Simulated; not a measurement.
Method: DFT PBE, scalar-relativistic, plane waves, PAW. All cells share a 420 eV cutoff and Γ-centred k meshes spaced at most about 0.3 Å⁻¹ (about 0.25 or finer for metals, 2π included). No spin polarisation in the final relaxations.

These are static total energies at zero pressure. All come from trial cells, and lower structures may exist.

Question: These unrelaxed guesses for Ti3AlN4 are each relaxed within their symmetry. Order them by the energy at which they end, lowest first.
A.

```
Ti Al N
1.0
     4.63467    0.00000    0.00000
     0.00000    4.63467    0.00000
     0.00000    0.00000    4.63467
Ti Al N
3 1 4
Direct
  0.50000 0.00000 0.00000
  0.00000 0.00000 0.50000
  0.00000 0.50000 0.00000
  0.50000 0.50000 0.50000
  0.75000 0.25000 0.75000
  0.75000 0.75000 0.25000
  0.25000 0.25000 0.25000
  0.25000 0.75000 0.75000
```

B.

```
Ti Al N
1.0
     3.27721    0.00000    0.00000
     0.00000    3.27721    0.00000
     0.00000    0.00000    9.26934
Ti Al N
3 1 4
Direct
  0.00000 0.00000 0.75000
  0.00000 0.00000 0.25000
  0.50000 0.50000 0.50000
  0.50000 0.50000 0.00000
  0.00000 0.00000 0.00000
  0.50000 0.50000 0.25000
  0.00000 0.00000 0.50000
  0.50000 0.50000 0.75000
```

Answer: B (ends in P4/mmm, 0 meV/atom), A (ends in P-43m, 271 meV/atom).

Cells relaxed within their symmetry can be saddle points. Some types were kept out of the candidates beforehand, so the set may lack a known form.

Timing: of two of the runs behind this (PBE cell relaxation; inputs of 8 atoms), the shorter took 22 s of wall time and the longer 34 s, on one thread of Intel Xeon 6975P-C (Granite Rapids). Launch command: `dft run input.yaml --threads 1 --pin off --max-ram 2560MiB --backend cpu --events-out ev --progress --plain --runs-dir out`. The hosts were shared with other jobs. The program was a development build.
